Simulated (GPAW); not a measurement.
Crystal: CeN.

```
Ce N
1.0
     0.00000    2.50550    2.50550
     2.50550    0.00000    2.50550
     2.50550    2.50550    0.00000
Ce N
1 1
Direct
  0.50000 0.50000 0.50000
  0.00000 0.00000 0.00000
```

The cell was built by a generator and isn't the measured one.

| Quantity | Value |
| --- | --- |
| Program | GPAW 26.7.0 |
| Task | relaxation of cell and atoms |
| Functional | LDA |
| Potentials or basis | the program's PAW data sets (release 1.2.1) made for this functional |
| Cutoff | 800 eV |
| Basis | pw |
| k mesh | 7 × 7 × 7 |
| Occupations | fermi-dirac, width 0.05 eV |
| Spin | collinear spin, ferromagnetic start |
| Starting moments | [1.0, 0.0] μB |
| Hubbard terms | Ce f U = 2 eV |

At the start: pressure -5.9 GPa; volume 15.73 Å³/atom.

Task: How do energy, volume and symmetry change on relaxing?

Result: Over 4 steps the energy falls by 8.9 meV/atom and the volume is 15.19 Å³/atom (-3.4 %); space group Fm-3m (No. 225, to 0.05 Å); moment 0.00 μB per cell.

Step by step:
```
step  energy change (eV)  largest force (eV/Å)  pressure (GPa)  volume (Å³)
   1              0.0000                0.0000           -5.89        31.46
   2             -0.0107                0.0000           -3.95        31.07
   3             -0.0176                0.0000            0.39        30.32
   4             -0.0178                0.0000           -0.01        30.39
```

Final structure:
```cif
data_structure
_symmetry_space_group_name_H-M 'P 1'
_symmetry_Int_Tables_number 1
_cell_length_a 3.5027
_cell_length_b 3.5027
_cell_length_c 3.5027
_cell_angle_alpha 60.000
_cell_angle_beta 60.000
_cell_angle_gamma 60.000
_cell_volume 30.39
loop_
_atom_site_label
_atom_site_type_symbol
_atom_site_fract_x
_atom_site_fract_y
_atom_site_fract_z
_atom_site_occupancy
Ce1 Ce 0.50000 0.50000 0.50000 1
N1 N 0.00000 0.00000 0.00000 1
```

Caveat: one-centre terms of the f shell are cut off; the magnetic or orbital state may not be the lowest; each step starts from the last one's moments, so a moment once lost doesn't come back; the real-space grid changes only in steps as the cell moves.

The LDA+U cell relaxation behind this (2 atoms in its input) took 2.3 min of wall time on one thread of Arm Neoverse V2. The host was shared with other jobs.
